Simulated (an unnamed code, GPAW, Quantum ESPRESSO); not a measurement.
**CdS: valence-band photoemission**

Aim: the valence spectrum of CdS from He I to hard X-rays, and which orbitals make each feature. Spin–orbit coupling is left out of the bands throughout.

Program: unnamed code, Quantum ESPRESSO 7.5 and GPAW 26.7.0. Level of theory: DFT, LDA, plane-wave PAW, default files, scalar-relativistic, in the first sound run; inputs show where later runs differ. Results are calculated unless marked as measured.

## 1. The structure

The structure is cubic, space group F-43m (No. 216). Conventional cell: a = 5.833 Å, b = 5.833 Å, c = 5.833 Å, α = 90.00°, β = 90.00°, γ = 90.00°. Cd has 4 S at 2.53 Å nearest. S has 4 Cd at 2.53 Å nearest. Farther neighbours and most contacts between anions are not listed.

## 2. Self-consistent run, DOS and bands

The base run gives the projected DOS, from which the spectra are built. The DOS is taken on a denser mesh than the density.

File input.yaml:

```yaml
crystal:
  lattice:
    - [0.0, 2.9165, 2.9165]
    - [2.9165, 0.0, 2.9165]
    - [2.9165, 2.9165, 0.0]
  atoms:
    - { symbol: Cd, position: [0.0, 0.0, 0.0] }
    - { symbol: S, position: [0.75, 0.75, 0.75] }
kpoints:
  mp_grid: { grid: [8, 8, 8] }
  band_path:
    path:
      - [[0.0, 0.0, 0.0], [-0.5, -0.5, 0.0], [-0.375, -0.375, 0.25]]
      - [[-0.375, 0.0, 0.375], [0.0, 0.0, 0.0], [0.0, 0.0, 0.5], [-0.5, -0.25, 0.25], [-0.5, -0.5, 0.0]]
    npoints: 15
scf:
  occupations: { method: fermi_dirac, width: 0.02 }
  n_extra_bands: 8
hamiltonian:
  xc: lda
  pseudopotentials: { kind: paw }
output:
  forces: true
  stress: true
  dos:
    projected: true
    de: 0.05
    e_range: [-28, 12]
    nscf_kmesh: { grid: [14, 14, 14] }
  fatbands: true
  write_density: true
  write_potential: true
  elf: true
  volumetric_format: npy
```

Started as:

```console
> dft run input.yaml --threads 4 --pin off --max-ram 8192MiB --backend cpu --events-out ev --progress --plain --runs-dir out
```

Numbers of over 12 decimals in the logs are rounded to 6 here.

Output:

```text
scf.n_extra_bands = 8 over 13 filled bands (N_el = 26.0): the run solves 21 bands
Engine: dft, aarch64-unknown-linux-gnu
Pseudopotentials: kind: paw
Pseudopotential: Cd, paw, valence charge 20, recommended cutoff 420 eV (normal), Cd.paw
Pseudopotential: S, paw, valence charge 6, recommended cutoff 420 eV (normal), S.paw
Functional definition: SPW92
  exchange = slater_x
  correlation = pw_c
Crystal: 2 atoms, lattice volume = 49.615 Å³
Basis set: ecut = 420 eV, 941 PW (Γ)
Bands: 21, of which v1, the nominal top of the filled ones, is band 13 counted from 1 (12 counted from 0)
Symmetry: 24 space group operations
Space group: F-43m (ITA 216), of the structure as read, at distance tolerance 3.7e-5 Å
k-points: 29 of 512 (time reversal used)
Non-local potential: Cd, projectors of the file, l = 0: 3, l = 1: 2, l = 2: 2, l = 3: 1
Non-local potential: S, projectors of the file, l = 0: 2, l = 1: 2, l = 2: 2
PAW form: soft (Blöchl's): semilocal exchange-correlation on the pseudo side does not see the compensation charge
PAW frozen core: Cd, regenerated for the run's functional, and the local potential with it (the file was generated under x = pbe(κ = 0.804, μ = 0.219515), c = pbe(β = 0.066725))
PAW frozen core: S, regenerated for the run's functional, and the local potential with it (the file was generated under x = pbe(κ = 0.804, μ = 0.219515), c = pbe(β = 0.066725))
PAW one-centre angular grid: Cd, 590 points (default); XC on 64 Gauss nodes
PAW one-centre angular grid: S, 110 points (default); XC on 64 Gauss nodes
Initial density: superposition of atomic densities (neutral atoms: chi_scale 0, normalization atom), corrected by the library's trained network
Initial wavefunctions: pseudopotential atomic-orbital guess
Functional: x = slater, c = lda
SCF iter   1: F=—  HF=-8988.640670 eV  |F-HF|=—  |Δ(HF+E_count)|=         —  Δρ=8.39e-3  dr2=3.48e-2  ethr=1.77e-3  ⟨swp⟩=5.8  Hψ=3086  notcnv=0
preconditioner: auto → none  [insulator: Δε(μ)=0.763 eV  Ē_g=15.202 eV  σ=0.020 eV  W_gap=1.00  n_scr=14 (ndim 8)  ℏωp=22.4 eV  f_vac=0.128  D(μ)=0.00/eV (n_scr^D=0)  ε∞_Penn≈3.2]
SCF iter   2: F=—  HF=-8988.629971 eV  |F-HF|=—  |Δ(HF+E_count)|=   1.07e-2  Δρ=2.57e-3  dr2=1.43e-3  ethr=1.34e-4  ⟨swp⟩=2.7  Hψ=1269  notcnv=0  defer=92
SCF iter   3: F=—  HF=-8988.629525 eV  |F-HF|=—  |Δ(HF+E_count)|=   4.46e-4  Δρ=1.13e-3  dr2=2.93e-4  ethr=5.48e-6  ⟨swp⟩=2.0  Hψ=746  notcnv=0  defer=92
SCF iter   4: F=—  HF=-8988.629437 eV  |F-HF|=—  |Δ(HF+E_count)|=   8.78e-5  Δρ=6.53e-5  dr2=2.94e-6  ethr=1.13e-6  ⟨swp⟩=1.0  Hψ=517  notcnv=0  defer=92
SCF iter   5: F=—  HF=-8988.629430 eV  |F-HF|=—  |Δ(HF+E_count)|=   7.23e-6  Δρ=3.12e-5  dr2=2.43e-7  ethr=1.13e-8  ⟨swp⟩=2.0  Hψ=749  notcnv=0  defer=92
SCF iter   6: F=-8988.629430 eV  HF=-8988.629430 eV  |F-HF|=3.28e-9  |Δ(HF+E_count)|=   7.68e-8  Δρ=5.10e-6  dr2=7.68e-9  ethr=3.85e-10  ⟨swp⟩=11.6  Hψ=3842  notcnv=0
SCF 1 converged in 6 iterations: F = -8988.629430 eV  dr2 = 7.68e-9
  greatest PAW one-centre occupation: 1.000 electrons in one spin orbital (limit 2), on the Cd atom at site 0 (counted from 0), in its partial waves of l = 0
NSCF: frozen V_eff on 92 k-points
NSCF: frozen V_eff on 104 k-points
SCF converged after 6 iterations
Free energy (F): -8988.629430 eV
Harris-Foulkes:  -8988.629430 eV  (|F-HF|=3.28e-9)
Internal energy: -8988.629430 eV  (E = F + TS)
E sigma→0 (E₀):  -8988.629430 eV
Fermi energy:    7.071255 eV
--- Per-component energies (eV) ---
  E_band       = -513.729832
  E_kinetic    = 611.772404
  E_local      = -4017.859730  (includes V_loc(G=0)·N_el)
  E_nonlocal   = 70.446262
  E_hartree    = 1838.761551
  E_xc         = -271.360176
  E_vxc        = -308.598078  (∫ρ·V_xc dr)
  E_paw        = -4516.328221  (= ΣΔE_a)
  E_vpaw       = -547.017533  (= ΣTr[D̂ρ^β])
  E_aug_tail   = 0.000013  (compensation charges beyond the density's cutoff)
  E_ewald      = -2704.981299
  E_core_change = 0.919766  (= ΣΔE_core)
  E_smearing   = -0.000000  (= −TS)
  E_closure    = 0.000000  (closes the sum)
  Σ components = -8988.629430   (vs F -8988.629430, Δ=0.00e0)
--- Forces (eV/Å), atoms counted from 1 ---
  atom   1  Cd    -0.00000000     0.00000000    -0.00000000
  atom   2  S      0.00000000    -0.00000000     0.00000000
  max |Σ_I F_I| component: 9.25e-17 eV/Å
--- Stress (GPa, compression-positive) ---
       -2.457738       0.000000      -0.000000
        0.000000      -2.457738       0.000000
       -0.000000       0.000000      -2.457738
  P = ⅓ Tr σ = -2.4577 GPa (-24.577 kbar)
--- Band table (eV; the first three rows and the last of 29) ---
  k-point 0: bands = [... 9 lower, -0.6456, 6.6282, 6.6282, 6.6282, 7.4921, 12.9655, 12.9655, 12.9655, ... 4 higher]
  k-point 1: bands = [... 9 lower, -0.6468, 5.5348, 6.5031, 6.5031, 8.3881, 12.6882, 13.1656, 13.1656, ... 4 higher]
  k-point 2: bands = [... 9 lower, -0.6417, 4.0512, 6.2220, 6.2220, 9.1718, 12.6798, 13.4765, 13.4765, ... 4 higher]
  k-point 28: bands = [... 9 lower, -0.0062, 2.6190, 4.2965, 4.3872, 11.8617, 11.8856, 13.6206, 14.4172, ... 4 higher]
```

It took 4.8 s on 4 threads of Arm Neoverse V2, shared host; peak memory 0.33 GiB; 16 s of CPU time.

This step gave:

```yaml
free_energy: -8988.6294 eV
fermi_energy: 7.071 eV
symmetry_operations: 24
pressure: -2.458 GPa
gap_on_the_k_mesh: 0.8639 eV
zero_of_energy: valence-band maximum
share_of_occupied_states_in_no_projected_shell: 0.0116 of the occupied states in the window
gap_on_the_path: 0.8639 eV
least_direct_gap_on_the_path: 0.8639 eV
valence_top_on_path: 0 eV
```

The electronic bands at the labelled points (eV, zero at the valence-band maximum; v1 is the highest filled band, c1 the lowest empty one):

```csv
point,v4,v3,v2,v1,c1,c2
Γ,-7.27,0.00,0.00,0.00,0.86,6.34
0.47 of the way,-7.23,-2.23,-0.95,-0.95,3.25,4.72
X,-6.83,-4.06,-1.92,-1.92,3.31,4.15
0.47 of the way,-6.78,-4.05,-2.17,-1.84,3.58,4.42
U,-6.69,-4.04,-2.60,-1.56,4.01,5.26
jump to K,-6.69,-4.04,-2.60,-1.56,4.01,5.26
0.47 of the way,-7.20,-3.01,-1.55,-0.50,3.55,5.94
Γ,-7.27,0.00,0.00,0.00,0.86,6.34
0.47 of the way,-7.27,-2.38,-0.37,-0.37,2.48,6.00
L,-6.89,-4.52,-0.77,-0.77,2.76,6.82
0.47 of the way,-6.79,-4.25,-1.90,-1.19,4.05,5.67
W,-6.63,-4.01,-2.33,-2.24,5.23,5.26
0.53 of the way,-6.74,-4.04,-2.11,-2.07,3.95,4.58
X,-6.83,-4.06,-1.92,-1.92,3.31,4.15
```

Of the projections kept (Cd s, Cd d, S s, S p, not projected), the largest for each band there; the rest of the weight can lie on other orbitals:

```csv
point,v4,v3,v2,v1,c1,c2
Γ,Cd d 1.00,S p 0.91,S p 0.91,S p 0.91,Cd s 0.68,not projected 0.99
X,Cd d 0.88,S p 0.57,S p 0.93,S p 0.93,not projected 0.99,Cd s 0.42
U,Cd d 0.89,S p 0.61,S p 0.90,S p 0.91,not projected 0.72,not projected 0.40
K,Cd d 0.89,S p 0.61,S p 0.90,S p 0.91,not projected 0.72,not projected 0.40
Γ,Cd d 1.00,S p 0.91,S p 0.91,S p 0.91,Cd s 0.68,not projected 0.99
L,Cd d 0.92,S p 0.73,S p 0.90,S p 0.90,Cd s 0.52,not projected 0.98
```

The electronic bands as a text plot (rows in eV, shown from -8.0 to 4.2 only):

```
    3.9 |            +  +++   ++                     +       ++
    3.4 |     ++++++++++        +                   +          ++
    2.9 |                        +           +++++++
    2.4 |   ++                    ++       ++
    1.9 |  +                        +     +
    1.4 | +                          +  ++
    0.9 |+                            ++
    0.4 |
   -0.2 |****                    ************
   -0.7 | ** *                *** ** *  **   ********
   -1.2 |   * ***          ***   *  *              ****
   -1.7 |    *   **********    ** **      *          * **
   -2.2 |     *       ***    **  *         **         ** ********
   -2.7 |      **        ****                           **
   -3.2 |        *             **            *
   -3.7 |         **        ***               *
   -4.2 |           ********                   **   *************
   -4.7 |                                        ***
   -5.2 |
   -5.7 |
   -6.2 |
   -6.7 |          ***********                  *****************
   -7.2 |********************************************************
   -7.7 |********************************************************
         Γ           X  U|K            Γ         L        W     X
```

The DOS has structure finer than the step of the table below, so its rows give means over 1 eV, whole bins alone (the curve runs from -13.8 to 12.3 eV). Peaks (eV: height): total -11.8: 8.78, -7.6: 19.8, -7.2: 22.7, -4.0: 4.65; Cd 4d -7.6: 18.4, -7.2: 22.6; S 3p -7.6: 1.31, -4.0: 2.89, -1.8: 1.98; S 3s -11.8: 7.59; Cd 5s -11.9: 0.502, -4.0: 1.52, 4.3: 0.559.

* holds the states left over by the projection beside any projected weight of its own. Table of DOS by E, zero at the valence-band maximum; means over each step; values in states/eV/cell:

```csv
E (eV),total,Cd 4d,S 3p,S 3s,Cd 5s,Cd 5p*
-13,0,0,0,0,0,0
-12,2.00,0.161,0.00195,1.66,0.173,0.00711
-11,0,0,0,0,0,0
-10,0,0,0,0,0,0
-9,0,0,0,0,0,0
-8,3.56,3.32,0.231,0.00193,0.0116,0.00423
-7,6.44,6.15,0.113,0.114,0.0454,0.0100
-6,0,0,0,0,0,0
-5,0.00454,3.5e-5,0.00325,7.6e-5,0.00110,7.4e-5
-4,1.37,0.0546,0.866,0.0377,0.394,0.0175
-3,0.502,0.0406,0.324,0.0348,0.0896,0.0128
-2,1.89,0.103,1.63,0.0211,0.0503,0.0877
-1,1.95,0.125,1.72,0.00854,0.0189,0.0738
0,0.290,0.0225,0.259,5.3e-4,0.00103,0.00653
1,0.00690,6.2e-5,0.00134,0.00158,0.00384,7.7e-5
2,0.0823,5.6e-4,0.0214,0.0140,0.0434,0.00294
3,0.513,0.00126,0.119,0.0477,0.257,0.0887
4,1.31,0.00351,0.253,0.0419,0.469,0.544
5,1.12,0.00287,0.187,0.00553,0.245,0.676
6,1.03,0.00227,0.0581,0.00183,0.0427,0.921
7,2.20,0.00320,0.0687,0.00217,0.0496,2.07
8,1.18,0.00192,0.0334,9.5e-4,0.0300,1.11
9,0.741,9.7e-4,0.0183,4.4e-4,0.0175,0.704
10,1.54,0.00131,0.0218,8.4e-4,0.0137,1.50
11,0.817,5.3e-4,0.00318,7.4e-4,0.00355,0.809
```

Sums over each group's atoms; a table of it gives point samples, which can step over narrow peaks. The DOS of the group by E, zero at the valence-band maximum; values in states/eV:

```csv
E (eV),Cd1: Cd 4d,S2: S 3p,S2: S 3s,Cd1: Cd 5s
-13,0,0,0,0
-12,0.282,0.00519,3.20,0.421
-11,0,0,0,0
-10,0,0,0,0
-9,0,0,0,0
-8,0,0,0,0
-7,3.34,0.0658,0.130,0.0629
-6,0,0,0,0
-5,0,0,0,0
-4,0.110,1.96,0.0575,0.993
-3,0.0359,0.238,0.0349,0.0822
-2,0.0999,1.58,0.0214,0.0516
-1,0.139,1.92,0.00815,0.0180
0,0.00790,0.0870,5.7e-5,1.1e-4
1,0,1.8e-4,5.7e-4,0.00129
2,5.8e-4,0.0199,0.0135,0.0398
3,0.00128,0.130,0.0552,0.295
4,0.00373,0.263,0.0447,0.501
5,0.00239,0.170,0.00362,0.220
6,0.00217,0.0425,0.00166,0.0228
7,0.00413,0.0937,0.00289,0.0698
8,0.00169,0.0297,8.2e-4,0.0265
9,7.4e-4,0.0149,3.7e-4,0.0126
10,0.00191,0.0353,0.00124,0.0223
11,4.8e-4,0.00208,7.5e-4,0.00327
12,8.6e-4,0.00557,0.00113,0.00886
```

This run's widths, added to any smearing of the DOS itself: Gaussian 0.1 eV, Lorentzian 0.2 eV plus 0.03 an eV of depth. The intensity by binding energy, zero at the valence-band maximum; values in % of the maximum within 13 eV:

```csv
binding energy (eV),21.2 eV,40.8 eV,400 eV,1486.7 eV,8047.8 eV
-1,0.580,0.150,0.222,0.180,0.214
0,3.63,0.465,0.965,0.646,0.673
1,25.8,2.39,6.07,3.71,3.84
2,22.1,2.03,5.25,3.27,4.10
3,6.05,1.07,2.03,1.63,3.37
4,16.6,1.97,4.77,3.71,11.1
5,2.31,1.46,1.63,1.57,1.97
6,4.78,4.56,4.64,4.64,4.90
7,51.6,52.4,52.6,52.7,54.1
8,23.6,23.1,23.2,23.1,23.2
9,3.00,2.94,3.01,3.02,3.28
10,1.15,1.17,1.30,1.33,1.90
11,-,0.896,1.41,1.57,3.89
12,-,3.18,7.83,9.29,30.5
13,-,0.462,0.854,0.976,2.79
```

Maxima picked by a test of local sharpness, so broad peaks and shoulders can be missing; peaks within 0.45 eV of a curve's cut are left out. Valence peaks, by row:

```csv
photon energy (eV),binding energy (eV),height (% of the maximum within 13 eV),main shell,its share (%)
21.2,7.403,100,Cd 4d,95.62
21.2,4.003,17.03,S 3p,91.4
21.2,1.303,26.31,S 3p,93.53
40.8,7.353,100,Cd 4d,99.85
400,11.9,8.632,S 3s,71.75
400,7.403,100,Cd 4d,99.02
400,4.003,4.882,S 3p,57.85
1487,11.9,10.22,S 3s,74.9
1487,7.353,100,Cd 4d,99.41
8048,11.9,33.19,S 3s,85.76
8048,7.353,100,Cd 4d,98.29
8048,4.003,11.45,Cd 5s,72.22
```

The intensity has structure finer than the step of the table below, so its rows give means over 0.5 eV, whole bins alone (the curve runs from -13.8 to 1.47 eV). Peaks (eV: height): S K-beta -7.53: 16.6, -3.93: 48.4, -1.43: 100.0; S L2,3 -11.93: 98.4.

Shapes are the site's partial DOS without matrix elements, which overweights lines from ligand s bands. The intensity by emission energy less the core level's binding energy, zero at the valence-band maximum; means over each step; values in % of the unpolarised maximum:

```csv
emission energy less the core level's binding energy (eV),S K-beta,"S L2,3"
-13.5,0.348,2.32
-13.0,0.397,5.25
-12.5,0.472,21.2
-12.0,0.566,79.5
-11.5,0.617,37.3
-11.0,0.693,7.27
-10.5,0.828,2.88
-10.0,1.04,1.56
-9.5,1.39,0.995
-9.0,2.09,0.714
-8.5,3.85,0.582
-8.0,9.57,0.631
-7.5,15.3,1.53
-7.0,9.18,5.88
-6.5,5.19,3.63
-6.0,4.41,0.581
-5.5,5.54,0.306
-5.0,9.67,0.257
-4.5,24.2,0.570
-4.0,45.3,2.13
-3.5,37.8,2.28
-3.0,35.0,1.80
-2.5,57.4,1.41
-2.0,85.7,1.14
-1.5,98.8,0.826
-1.0,92.2,0.499
-0.5,60.2,0.223
0.0,25.8,0.0758
0.5,10.2,0.0524
1.0,5.55,0.0455
```

Sums over each group's atoms; left-over states aren't shared out by site. Site centres, by row:

```csv
group,element,shell,occupied states,centre of occupied part (eV),centre up to the window's top (eV)
Cd1,Cd,5s,0.7855,-5.69,0.384
Cd1,Cd,4d,9.975,-7.242,-7.216
S2,S,3s,1.874,-11.12,-10.24
S2,S,3p,5.144,-2.349,-1.377
```

Window up to 12.3 eV. Shell moments, by row:

```csv
element,shell,occupied states an atom,centre of occupied part (eV),rms width of occupied part (eV),centre up to the window's top (eV),rms width up to the window's top (eV)
Cd,5s,0.7855,-5.69,3.566,0.384,5.58
Cd,5p*,0.2197,-2.498,2.344,8.099,2.908
Cd,4d,9.975,-7.242,1.198,-7.216,1.34
S,3s,1.874,-11.12,2.319,-10.24,4.17
S,3p,5.144,-2.349,1.784,-1.377,3.061
```

ELF in the ac plane of a cell with a along [110], b along [-110] and c along [001] of the cube at fractional y = 0.000, with atoms of Cd and S within 0.2 Å of it. It is the smooth field of the valence electrons, not physical close to the nuclei.

Values, 9 rows by 16 columns, each cell a mean:
```
0.61 0.37 0.18 0.13 0.14 0.15 0.29 0.55 0.61 0.37 0.18 0.13 0.14 0.15 0.29 0.55
0.23 0.18 0.11 0.03 0.02 0.08 0.16 0.22 0.23 0.18 0.11 0.03 0.02 0.08 0.16 0.22
0.08 0.06 0.03 0.01 0.01 0.02 0.05 0.08 0.08 0.06 0.03 0.01 0.01 0.02 0.05 0.08
0.02 0.02 0.03 0.07 0.07 0.04 0.02 0.02 0.02 0.02 0.03 0.07 0.07 0.04 0.02 0.02
0.01 0.07 0.27 0.47 0.50 0.35 0.12 0.02 0.01 0.07 0.27 0.47 0.50 0.35 0.12 0.02
0.05 0.32 0.69 0.78 0.78 0.75 0.46 0.09 0.05 0.32 0.69 0.78 0.78 0.75 0.46 0.09
0.13 0.45 0.80 0.44 0.26 0.78 0.61 0.17 0.13 0.45 0.80 0.44 0.26 0.78 0.61 0.17
0.29 0.26 0.68 0.76 0.70 0.79 0.35 0.26 0.29 0.26 0.68 0.76 0.70 0.79 0.35 0.26
0.71 0.38 0.27 0.58 0.63 0.36 0.28 0.62 0.71 0.38 0.27 0.58 0.63 0.36 0.28 0.62
```
Columns run along a (8.2 Å), rows up along c (5.8 Å), edges of the conventional cell, whose origin can differ from the input's. Atoms in or near the plane, at fractional coordinates: Cd at (0.50, 0.00), Cd at (0.00, 0.00), S at (0.75, 0.25), S at (0.25, 0.25).

Electrostatic potential energy in the ac plane of a cell with a along [110], b along [-110] and c along [001] of the cube at fractional y = 0.000, with atoms of Cd and S within 0.2 Å of it. With pseudopotentials it is smooth inside the atoms' cores, unlike the true potential.

Values in eV, 9 rows by 16 columns, each cell a mean:
```
-21 -11   6  11  11   9  -5 -19 -21 -11   6  11  11   9  -5 -19
 -1   5  10  11  11  10   7   1  -1   5  10  11  11  10   7   1
 11  11  11  12  12  11  11  11  11  11  11  12  12  11  11  11
 12  12  12  11  11  12  12  12  12  12  12  11  11  12  12  12
 12  12  11  10  10  11  12  12  12  12  11  10  10  11  12  12
 12  11   6 -10 -14   1  10  12  12  11   6 -10 -14   1  10  12
 10   9  -7 -28 -25 -17   7  10  10   9  -7 -28 -25 -17   7  10
 -7   1   1 -19 -22  -5   3  -5  -7   1   1 -19 -22  -5   3  -5
-24 -13   4   8   8   7  -8 -21 -24 -13   4   8   8   7  -8 -21
```
Columns run along a (8.2 Å; values clipped at the 3rd and 97th percentile), rows up along c (5.8 Å), edges of the conventional cell, whose origin can differ from the input's. Atoms in or near the plane, at fractional coordinates: Cd at (0.50, 0.00), Cd at (0.00, 0.00), S at (0.75, 0.25), S at (0.25, 0.25).

Valence density in the ac plane of a cell with a along [110], b along [-110] and c along [001] of the cube at fractional y = 0.000, with atoms of Cd and S within 0.2 Å of it. It is the smooth field of the valence electrons, not physical close to the nuclei.

Ten steps, logarithmic in the rise over the least value, from '0' (0 e/Å³) to '9' (23 e/Å³), each cell a mean:
```
97410000147986200001268
65210000125664100000146
32100000012321000000012
00000000000000000000000
00000000000000000000000
00000000000000000000000
00000000000000000000000
00000000000000000000000
00001111000000011111000
00012332100000122321100
00123333210000133332100
00123223210001233133210
11133333211111233233211
43223333223442233332224
86322222236875222222257
98411111258996311111369
```
Columns run along a (8.2 Å), rows up along c (5.8 Å), edges of the conventional cell, whose origin can differ from the input's. Atoms in or near the plane, at fractional coordinates: Cd at (0.50, 0.00), Cd at (0.00, 0.00), S at (0.75, 0.25), S at (0.25, 0.25).

The spectra weight each projected shell by its atomic cross section (Dirac–Hartree–Slater) and angular factor, for unpolarised light with the analyser at 60° from the beam. Broadening, on top of any smearing of the DOS itself: a Gaussian of 0.1 eV and a Lorentzian of 0.2 eV plus 0.03 times the binding energy (full widths), Fermi edge at 300 K. Curves are cut 10 eV under the photon energy, above any shell that the free atom's threshold puts out of reach, or at the lower edge of the window: 10.8 eV at 21.2 eV, 13.9 eV at 40.8 eV, 13.9 eV at 400 eV, 13.9 eV at 1486.7 eV and 13.9 eV at 8047.8 eV. A star in tables and legends marks shells that hold the states left over by the projection (1.2 % of the filled ones), a stand-in for orbitals that the files don't project on. Dipole terms alone, which is rough above 3 keV; no background, satellites or final-state effects.

How the area divides among the shells (%):

```csv
shell,21.2 eV,40.8 eV,400 eV,1486.7 eV,8047.8 eV
Cd 5s,0.0,0.1,0.5,1.0,7.6
Cd 4d,60.1,96.9,84.7,87.9,69.7
S 3s,0.0,1.2,5.1,6.6,19.6
S 3p,39.7,1.9,9.6,4.5,2.8
```

At this level the gap is 0.86 eV on the path.

[end of part 1 of 8]

[Logs are printed without paths, hosts, clocks, repeated set-up lines and the standing remarks that a program may print on its own settings, such as how far it seeks lower states.]

[Hosts, paths, dates, database ids (printed as entryN), source tags and the programs' standing remarks are cut or masked in the printed files.]

[Maps of the electrostatic potential energy from the unnamed code leave out the sawtooth potential of an applied field or a dipole correction, so their vacuum need not be flat; work functions include it.]

[Peak lists hold at most the 14 tallest peaks of each spectrum; further lines can be left out.]
